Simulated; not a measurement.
# EuH3Pd, a slab in vacuum

```
Pd H Eu
1.0
     3.81505    0.00000    0.00000
    -0.03516   -3.81253    0.00000
     0.00000    0.00000   16.78052
Pd H Eu
1 3 1
Direct
  0.97281 0.01165 0.17078
  0.98256 0.98368 0.05543
  0.98536 0.45605 0.16869
  0.44685 0.00777 0.16913
  0.51090 0.48495 0.05711
```

The numbers come from plane-wave PAW DFT: r2SCAN, collinear spin, 500 eV, 5×5×1 (shifted by 0, 0.5, 0 steps) k points, cold occupations (width 0.0185 eV). Nothing was relaxed.

Magnetic state (reached from a saved solution, and it need not be the lowest): Eu5 down.

Task: Which atom feels the largest force, and which way?

Result: The largest is on Eu5: 1.33 eV/Å, components (-0.29, -0.01, 1.30). It makes 99° with the line to a nearest neighbour, H2 at 2.61 Å.

Task: Metal or insulator?

Result: It is a metal, with about 13 states/eV a cell as the mean within 0.25 eV of the Fermi level, mostly Eu f (91 %).

Task: What do density and ELF say about some of the short contacts?

Result: Pd–H at 1.70 Å: least valence density 0.72 e/Å³ and ELF 0.46 there. Eu–H at 2.61 Å: least valence density 0.14 e/Å³ and ELF 0.10 there. These are pseudo-fields; inside the PAW spheres they differ from the all-electron ones.

Task: What is the formation energy?

Result: -0.14 eV an atom against the elements' usual phases (free molecules for gases, crystals otherwise, with no correction for O₂ or N₂), so it is bound against them; other compounds may still compete. Relaxing would lower it.

Origin: a slab in vacuum, so it need not be a known compound. Caveats: the exchange-correlation potential is rough where the density is thin; the k mesh is coarse if the cell is a metal; stress is the mean over slab and vacuum; f shells without a U or exact exchange are poorly placed.

Run time: the run behind this (5 atoms in its input) needed 88 s (wall time) on one thread (processor not recorded). The program was a development build.
